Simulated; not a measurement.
## Kick test of a cell of PdPtS4

It was reached by relaxing an invented guess, and it needn't be the stable form of this composition.

Computed with DFT PBE, scalar-relativistic, plane waves, PAW. Settings: cutoff 420 eV, Γ-centred mesh 6×6×4 on the computed 12-atom cell, Gaussian smearing of 0.02 eV; no spin polarisation.

The cell below (12 atoms, space group P2_1/c (No. 14)) is relaxed within its symmetry.

```xyz
12
Lattice="5.4822 0.0000 -0.0076 0.0000 5.5722 0.0000 -0.1087 0.0000 9.1677" Properties=species:S:1:pos:R:3 pbc="T T T"
Pd    2.6868    0.0000    4.5800
Pd    2.7411    2.7861   -0.0038
Pt    0.0000    0.0000    0.0000
Pt   -0.0543    2.7861    4.5839
S     4.8522    4.9384    3.9404
S     3.2242    0.6228    8.5327
S     2.0949    3.4089    5.2112
S     0.5757    2.1523    0.6358
S     0.5214    0.6338    5.2197
S     2.1493    4.9494    0.6273
S     3.2786    2.1633    3.9489
S     4.7978    3.4199    8.5243
```

For the test it was strained at random (σ = 1.5 % a component), the atoms were moved at random (σ = 0.15 Å), and all was relaxed again on a coarse 4×4×2 mesh (in the run’s order of axes) with 0.10 eV smearing, with no symmetry imposed.

No dispersion correction is applied, so the spacing and binding between layers, chains or molecules are poorly described. These runs have no spin–orbit coupling, which can matter for Pt.

Question: What happens?

Answer: It returns, within 1 meV/atom of the unmoved cell on that mesh and with the same symmetry when read at 0.1 Å (P1 at 0.01 Å, so small strains and shifts remain). No instability shows in this cell; modes of other wave vectors, which need another repeat, aren't tested.

Wall-clock times with 12 atoms in the input, where recorded: PBE single point, 28 s; PBE cell relaxation (2 runs), 3.6 to 6.7 min each. They ran on 4 threads of Intel Xeon at 2.5 GHz (Skylake/Cascade Lake). Launch command: `dft run input.yaml --threads 4 --pin off --max-ram 8192MiB --backend cpu --events-out ev --progress --plain --runs-dir out`. This isn't a like-for-like benchmark. The hosts were shared with other jobs. The program was a development build.
